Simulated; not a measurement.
# LaSi2Ru2 (element-swapped structure): how the settings move a single-point run

How sensitive is a single-point run of LaSi2Ru2 (element-swapped structure) to its settings? A reference run comes first, then four runs with altered input.

Method: reference: DFT PBE, plane waves, PAW, scalar-relativistic, no spin polarisation.

**1. The starting structure**

Symmetry: I4/mmm, No. 139, tetragonal system. The conventional cell has a = 4.302 Å, b = 4.302 Å, c = 9.954 Å, α = 90.00°, β = 90.00°, γ = 90.00°. Ru (site symmetry -4m2) is surrounded by 4 Si at 2.49 Å. Around Si (site symmetry 4mm) lie 4 Ru at 2.49 Å and 1 Si at 2.49 Å and 4 La at 3.29 Å. La (site symmetry 4/mmm) is surrounded by 10 Si at 3.29 to 3.73 Å and 8 Ru at 3.29 Å.

Structure file:

```cif
data_structure
_symmetry_space_group_name_H-M 'I4/mmm'
_symmetry_Int_Tables_number 139
_cell_length_a 4.3023
_cell_length_b 4.3023
_cell_length_c 9.9538
_cell_angle_alpha 90.000
_cell_angle_beta 90.000
_cell_angle_gamma 90.000
_cell_volume 184.24
loop_
_atom_site_label
_atom_site_type_symbol
_atom_site_symmetry_multiplicity
_atom_site_Wyckoff_symbol
_atom_site_fract_x
_atom_site_fract_y
_atom_site_fract_z
_atom_site_occupancy
Ru1 Ru 4 d 0.50000 0.00000 0.75000 1
Si1 Si 4 e 0.50000 0.50000 0.87500 1
La1 La 2 a 0.00000 0.00000 0.00000 1
```

**2. Reference**

input.yaml reads:

```yaml
crystal:
  lattice:
    - [0.0, 4.302252, 0.0]
    - [4.302252, 0.0, 0.0]
    - [2.151126, 2.151126, -4.976898]
  atoms:
    - { symbol: Ru, position: [0.75, 0.25, 0.5] }
    - { symbol: Ru, position: [0.25, 0.75, 0.5] }
    - { symbol: Si, position: [0.375, 0.375, 0.25] }
    - { symbol: Si, position: [0.625, 0.625, 0.75] }
    - { symbol: La, position: [0.0, 0.0, 0.0] }
  symmetry: { tolerance: 0.0003 }
kpoints:
  mp_grid: { grid: [5, 5, 5], shift: [0, 0, 0] }
magnetization:
  spin_polarized: false
scf:
  occupations: { method: fermi_dirac }
hamiltonian:
  pseudopotentials: { kind: paw }
  xc: pbe
basis:
  ecutwfc: 420
output:
  forces: true
  stress: true
  eigenvalues: true
  write_density: true
  write_potential: true
  elf: true
  volumetric_format: npy
```

On the command line:

```
dft run input.yaml --threads 1 --pin off --max-ram 2560MiB --backend cpu --events-out ev --progress --plain --runs-dir out
```

**3. Changed: occupations.method methfessel_paxton, occupations.width 0.2, dispersion d3bjatm**

input.yaml: that of step 2 with these lines changed.

```diff
@@ -17,3 +17,3 @@
 scf:
-  occupations: { method: fermi_dirac }
+  occupations: { method: methfessel_paxton, width: 0.2 }
 hamiltonian:
@@ -21,2 +21,3 @@
   xc: pbe
+  dispersion: d3bjatm
 basis:
```

**4. Variant: symmetry.detect false, hubbard.sites [{species: La, l: f, u_eff: 3.0}], hubbard.double_counting fll, tolerance left out**

input.yaml: that of step 2 with these lines changed.

```diff
@@ -11,3 +11,3 @@
     - { symbol: La, position: [0.0, 0.0, 0.0] }
-  symmetry: { tolerance: 0.0003 }
+  symmetry: { detect: false }
 kpoints:
@@ -21,2 +21,3 @@
   xc: pbe
+  hubbard: { sites: [{ species: La, l: f, u_eff: 3.0 }], double_counting: fll }
 basis:
@@ -27,5 +28 @@
   eigenvalues: true
-  write_density: true
-  write_potential: true
-  elf: true
-  volumetric_format: npy
```

**5. Variant: xc r2scan**

input.yaml: that of step 2 with these lines changed.

```diff
@@ -20,3 +20,3 @@
   pseudopotentials: { kind: paw }
-  xc: pbe
+  xc: r2scan
 basis:
@@ -27,5 +27 @@
   eigenvalues: true
-  write_density: true
-  write_potential: true
-  elf: true
-  volumetric_format: npy
```

**6. A further run, with the input changed**

input.yaml: that of step 2 with these lines changed.

```diff
@@ -6,3 +6,3 @@
   atoms:
-    - { symbol: Ru, position: [0.75, 0.25, 0.5] }
+    - { symbol: Ru, position: [0.75, 0.25, 0.5], spin: 2.0 }
     - { symbol: Ru, position: [0.25, 0.75, 0.5] }
@@ -14,6 +14,5 @@
   mp_grid: { grid: [5, 5, 5], shift: [0, 0, 0] }
-magnetization:
-  spin_polarized: false
 scf:
   occupations: { method: fermi_dirac }
+  max_iter: 50
 hamiltonian:
@@ -27,5 +26 @@
   eigenvalues: true
-  write_density: true
-  write_potential: true
-  elf: true
-  volumetric_format: npy
```

(Steps that only read results are left out.)

What does the calculation give? Wanted: for each run, ending; energy change; pressure; gap; force.

**Answer**, as computed:

```tsv
run	ending	energy change	pressure (GPa)	gap (eV)	force (eV/Å)	cycles	time
reference	converged	0	-7.1	0.00	1.70	6	2.2 s
1: occupations.method methfessel_paxton, occupations.width 0.2, dispersion d3bjatm	converged	-429.7 meV/atom (σ→0) (offset of the dispersion model)	-10.7	0.00	1.72	6	2.1 s
2: symmetry.detect false, hubbard.sites [{species: La, l: f, u_eff: 3.0}], hubbard.double_counting fll, tolerance left out	converged	+47.5 meV/atom (U changed: no physical gain or loss)	-6.6	0.00	1.71	10	16 s
3: xc r2scan	converged	not comparable	-8.8	0.00	2.05	9	4.1 s
4: starting moments, spin_polarized left out	refused	-	-	-	-	-	0.01 s
```

Times don't compare one to one where runs were asked for different outputs or read a saved state (see the inputs); cycles may leave out searches for a lower state.

Residual by cycle in the longest SCF loop of each run; runs are numbered as in the table. The quantity is the density residual dr2, in eV.

```tsv
cycle	reference	run 1	run 2	run 3
1	0.00309	0.00505	65.1	0.219
2	7.2e-4	9.1e-4	6.61	0.0423
3	1.2e-4	1.5e-4	0.195	0.0158
4	1.2e-5	1.4e-5	0.0197	5.1e-4
5	6.0e-7	5.4e-7	0.0063	3.0e-4
6	2.3e-8	2.0e-8	3.2e-4	8.7e-6
7	-	-	3.4e-4	1.8e-6
8	-	-	4.6e-5	1.5e-7
9	-	-	3.2e-6	7.3e-9
10	-	-	5.4e-8	-
```

Run 3 ran under the cutoff that the potentials recommend, as the log warns, so basis error is mixed into its values. A changed U is a change of model: its shifts are not errors of convergence. The reference leaves spin out although Ru can carry a moment, so its state need not be the lowest. 1 of the 4 altered inputs did not end normally.

Caveats on the reference run: its mesh is coarse for a cell with so small a gap or none; the cell is far from equilibrium (-7 GPa, forces up to 1.7 eV/Å), so its values aren't those of the relaxed material; the structure is made up and not relaxed.

Run times: 4 of the runs behind this (inputs of 5 atoms) took 2.1 to 16 s of wall time each, on one thread of Intel Xeon 6975P-C (Granite Rapids). The hosts were shared with other jobs. The program was a development build.
